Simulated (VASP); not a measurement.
# BaTe: G0W0 on HSE06, by spin-orbit coupling

BaTe, Fm-3m (no. 225), 2 atoms in the cell.

| Spin-orbit coupling | Quasiparticle gap on the mesh (eV) | Gap of the starting point on the mesh (eV) | Quasiparticle gap at the zone centre (eV) | Starting gap at the zone centre (eV) | Correction of the gap between the band edges on the mesh (eV) | Time (s) |
|---|---|---|---|---|---|---|
| no | 2.90 | 2.41 | 4.35 | 3.78 | 0.49 | 110 |
| yes | 2.60 | 2.11 | 4.03 | 3.47 | 0.49 | 464 |

Limits: row 1: spin-orbit coupling is left out, which can change the gap by several tenths of an eV or more with Te; the gaps are those between levels on the mesh, so a band edge that lies off it isn't seen; an odd mesh misses the points of the zone boundary, where band edges often lie.

## Input of the first row

INCAR.step1:
```
PREC = Accurate
ENCUT = 300
ISMEAR = 0
SIGMA = 0.05
LASPH = T
LREAL = F
GGA = PE
ALGO = Normal
EDIFF = 1E-5
LWAVE = T
LCHARG = F
KPAR = 4
```

INCAR.step2:
```
PREC = Accurate
ENCUT = 300
ISMEAR = 0
SIGMA = 0.05
LASPH = T
LREAL = F
GGA = PE
LHFCALC = T
HFSCREEN = 0.2
PRECFOCK = Fast
ALGO = All
EDIFF = 1E-8
NELM = 150
LWAVE = T
LCHARG = F
ISEARCH = 1
ISTART = 1
KPAR = 4
```

INCAR.step3, as INCAR.step2 but for:
```
- ALGO = All
- NELM = 150
- ISEARCH = 1
+ ALGO = Exact
+ NELM = 1
+ NBANDS = 220
+ LOPTICS = T
```

INCAR.step4:
```
PREC = Accurate
ENCUT = 300
ISMEAR = 0
SIGMA = 0.05
LASPH = T
LREAL = F
GGA = PE
LHFCALC = T
HFSCREEN = 0.2
PRECFOCK = Fast
ALGO = EVGW0
NBANDS = 220
NBANDSGW = 12
ENCUTGW = 130
NOMEGA = 96
ISTART = 1
LWAVE = F
LCHARG = F
NELMGW = 1
OMEGAMAX = 20
KPAR = 4
```

KPOINTS:
```
k-points
0
Gamma
  3 3 3
```

POSCAR:
```
BaTe
1.0
    0.0000000000      3.4100000000      3.4100000000
    3.4100000000      0.0000000000      3.4100000000
    3.4100000000      3.4100000000      0.0000000000
Ba Te
1 1
Direct
    0.0000000000      0.0000000000      0.0000000000
    0.5000000000      0.5000000000      0.5000000000
```

Commands (each step's output is kept before the next begins):
```
cat potpaw_PBE.64/Ba_sv_GW/POTCAR potpaw_PBE.64/Te_GW/POTCAR > POTCAR
cp INCAR.step1 INCAR
mpirun -np 4 vasp_std > vasp.out
cp INCAR.step2 INCAR
mpirun -np 4 vasp_std > vasp.out
cp INCAR.step3 INCAR
mpirun -np 4 vasp_std > vasp.out
cp INCAR.step4 INCAR
mpirun -np 4 vasp_std > vasp.out
```

Changes of the last row against the first:
```
(step 1)
+ LSORBIT = True
+ GGA_COMPAT = False
+ MAGMOM = 0 0 0 0 0 0
(step 2)
+ LSORBIT = True
+ GGA_COMPAT = False
+ MAGMOM = 0 0 0 0 0 0
(step 3)
- NBANDS = 220
+ LSORBIT = True
+ GGA_COMPAT = False
+ MAGMOM = 0 0 0 0 0 0
+ NBANDS = 440
(step 4)
- NBANDS = 220
- NBANDSGW = 12
+ LSORBIT = True
+ GGA_COMPAT = False
+ MAGMOM = 0 0 0 0 0 0
+ NBANDS = 440
+ NBANDSGW = 24
- mpirun -np 4 vasp_std > vasp.out
+ mpirun -np 4 vasp_ncl > vasp.out
```

VASP 6.6.1 took 110 s on 4 cores (Intel Xeon Platinum 8488C (Sapphire Rapids)), a shared host.
